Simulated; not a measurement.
Method: DFT PBE, scalar-relativistic, plane waves, PAW. All cells share a 420 eV cutoff and Γ-centred k meshes spaced about 0.3 Å⁻¹ or finer (0.25 for metals, 2π included). No spin polarisation in the final relaxations.

Each of these unrelaxed guesses is relaxed in cell and atoms within its symmetry. A guess keeps its type if space group and coordination stay and the shape of the cell changes little (axis ratios within about 15 %, angles within 6°); the volume may change.

1. BeCd4Te

Space group P3m1 (No. 156). a = 3.600 Å, b = 3.600 Å, c = 11.700 Å, α = 90.00°, β = 90.00°, γ = 120.00°
| atom | site | symmetry | x | y | z |
| --- | --- | --- | --- | --- | --- |
| Be | 1b | 3m. | 0.3333 | 0.6667 | 0.0770 |
| Cd | 1c | 3m. | 0.6667 | 0.3333 | 0.2500 |
| Cd | 1a | 3m. | 0.0000 | 0.0000 | 0.4250 |
| Cd | 1b | 3m. | 0.3333 | 0.6667 | 0.6000 |
| Cd | 1c | 3m. | 0.6667 | 0.3333 | 0.7750 |
| Te | 1a | 3m. | 0.0000 | 0.0000 | 0.0000 |

2. MgGe5N

Space group Cm (No. 8). a = 9.828 Å, b = 5.780 Å, c = 4.557 Å, α = 90.00°, β = 91.08°, γ = 90.00°
```json
{"atom": "Mg", "site": "2a", "symmetry": "m", "x": "0.9960", "y": "0.0000", "z": "0.0202"}
{"atom": "Ge", "site": "2a", "symmetry": "m", "x": "0.3402", "y": "0.0000", "z": "0.9884"}
{"atom": "Ge", "site": "2a", "symmetry": "m", "x": "0.6619", "y": "0.0000", "z": "0.9902"}
{"atom": "Ge", "site": "2a", "symmetry": "m", "x": "0.5003", "y": "0.0000", "z": "0.4875"}
{"atom": "Ge", "site": "4b", "symmetry": "1", "x": "0.7514", "y": "0.7596", "z": "0.4828"}
{"atom": "N", "site": "2a", "symmetry": "m", "x": "0.2029", "y": "0.0000", "z": "0.6941"}
```

3. Hf4N

Space group I4/mmm (No. 139). a = 4.596 Å, b = 4.596 Å, c = 9.146 Å, α = 90.00°, β = 90.00°, γ = 90.00°
```tsv
atom	site	symmetry	x	y	z
Hf	4c	mmm.	0.0000	0.5000	0.0000
Hf	4e	4mm	0.0000	0.0000	0.2277
N	2a	4/mmm	0.0000	0.0000	0.0000
```

4. In2SiS

Space group Pmc2_1 (No. 26). a = 3.930 Å, b = 6.810 Å, c = 6.410 Å, α = 90.00°, β = 90.00°, γ = 90.00°
| atom | site | symmetry | x | y | z |
| --- | --- | --- | --- | --- | --- |
| In | 2a | m.. | 0.0000 | 0.1667 | 0.3850 |
| In | 2b | m.. | 0.5000 | 0.3333 | 0.8750 |
| Si | 2a | m.. | 0.0000 | 0.8333 | 0.5000 |
| S | 2b | m.. | 0.5000 | 0.3333 | 0.5000 |

Problem. Which keep their type?

Solution. Guesses 1, 3 and 4 keep their type.

```json
{"guess": "1", "kept": "yes", "start group": "P3m1", "end group": "P3m1", "V start (Å³/atom)": "21.9", "V end": "24.4", "b/a and c/a, end over start": "1.00, 0.94", "nearest neighbours start": "Be 3, Cd 6, Te 3", "nearest neighbours end": "Be 3, Cd 6, Te 3"}
{"guess": "2", "kept": "no", "start group": "Cm", "end group": "Cm", "V start (Å³/atom)": "18.5", "V end": "20.7", "b/a and c/a, end over start": "1.21, 1.04", "nearest neighbours start": "Ge 1/7/9, Mg 1, N 3", "nearest neighbours end": "Ge 1/4/6, Mg 1, N 4"}
{"guess": "3", "kept": "yes", "start group": "I4/mmm", "end group": "I4/mmm", "V start (Å³/atom)": "19.3", "V end": "18.6", "b/a and c/a, end over start": "1.00, 1.03", "nearest neighbours start": "Hf 1/2, N 6", "nearest neighbours end": "Hf 1/2, N 6"}
{"guess": "4", "kept": "yes", "start group": "Pmc2_1", "end group": "Pmc2_1", "V start (Å³/atom)": "21.4", "V end": "28.0", "b/a and c/a, end over start": "0.94, 0.97", "nearest neighbours start": "In 4, S 4, Si 4", "nearest neighbours end": "In 4, S 4, Si 4"}
```

Neighbours count within 15 % of an atom's shortest distance; end groups are read at 0.02 Å (0.05 Å in metals).

These runs have no spin–orbit coupling, which can matter for Hf and Te. A magnetic state wasn't ruled out in cells without spin, among them Hf4N I4/mmm. With atoms moved at random, In2SiS Pmc2_1 came back. Without a clear test, and held by symmetry: BeCd4Te P3m1, MgGe5N Cm and Hf4N I4/mmm.

In counts of neighbours, a slash parts the counts of unlike sites.

Run times: 8 of the runs behind this (PBE cell relaxation; inputs of 5 to 8 atoms) took 13 s to 12 min of wall time each (median 1.9 min), on one thread of various AMD EPYC, Arm Neoverse and Intel Xeon processors. Launch command: `dft run input.yaml --threads 1 --pin off --max-ram 2560MiB --backend cpu --events-out ev --progress --plain --runs-dir out`. The hosts were shared with other jobs. The program was a development build.
